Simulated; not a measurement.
Start of a relaxation of Cd2O:

Space group C2/m (No. 12). a = 4.454 Å, b = 5.246 Å, c = 5.935 Å, α = 90.00°, β = 101.92°, γ = 90.00°
```csv
atom,site,symmetry,x,y,z
Cd,4i,m,0.7398,0.0000,0.8457
O,2b,2/m,0.5000,0.0000,0.0000
```

Computed with DFT PBE, scalar-relativistic, plane waves, PAW. Cutoff 420 eV, Gaussian smearing, Γ-centred meshes. Cell and atoms relax first on a coarse mesh, the cell is then made exact in the group found at 0.06 to 0.08 Å, and last on a converged mesh; the steps can't lower the symmetry of their start. No spin polarisation.

A guess keeps its type if space group and coordination stay and the shape of the cell changes little (axis ratios within about 15 %, angles within 6°); the volume may change.

Question: Will the relaxed cell still be of the starting type?

Answer: It doesn't keep its type. The symmetry goes from C2/m (No. 12) to P-3m1 (No. 164). The end has the anti-cadmium iodide type. The volume per atom shrinks by 25.8 %, from 22.6 to 16.8 Å³. The shortest distance goes from 1.54 Å (Cd–O) to 2.40 Å (Cd–O). Counting neighbours within 15 % of an atom's shortest distance, the start has Cd 1, O 2 and the end Cd 3, O 6. In detail, at the end Cd is surrounded by 3 O at 2.40 Å and 3 Cd at 3.02 Å; O has 6 Cd at 2.40 Å.

```
Cd O
1.0
     3.36037    0.00000    0.00000
    -1.68019    2.91017    0.00000
     0.00000    0.00000    5.15042
Cd O
2 1
Direct
  0.33333 0.66667 0.72421
  0.66667 0.33333 0.27579
  0.00000 0.00000 0.00000
```

The last run used a 12×12×8 mesh (in the run's order of axes) for its 3-atom cell and Gaussian smearing of 0.10 eV. The end has C2/m (No. 12) at a tolerance of 0.01 Å; the cell shown is made exact in the group found at 0.05 Å. A later test with randomly moved atoms came back to the same energy, though modes that don't fit the test's cell weren't probed. Another cell of the same search, in P-3m1, lies 22 meV/atom lower, so this cell isn't the stable form at this level.

Time and hardware: 6 of the runs behind this (inputs of 3 to 6 atoms; 1 unconverged or failed) lasted 7 s to 2 min of wall time each (median 49 s), on one thread of Intel Xeon Platinum 8488C (Sapphire Rapids). Among them: PBE single point (2 runs, 3 atoms), 7 to 7.1 s each; PBE cell relaxation (3 runs, 3 to 6 atoms), 40 s to 2 min each. Launch command: `dft run input.yaml --threads 1 --pin off --max-ram 2560MiB --backend cpu --events-out ev --progress --plain --runs-dir out`. The times give a sense of scale, and aren't a controlled comparison. The hosts were shared, so the times are rough. The program was a development build.
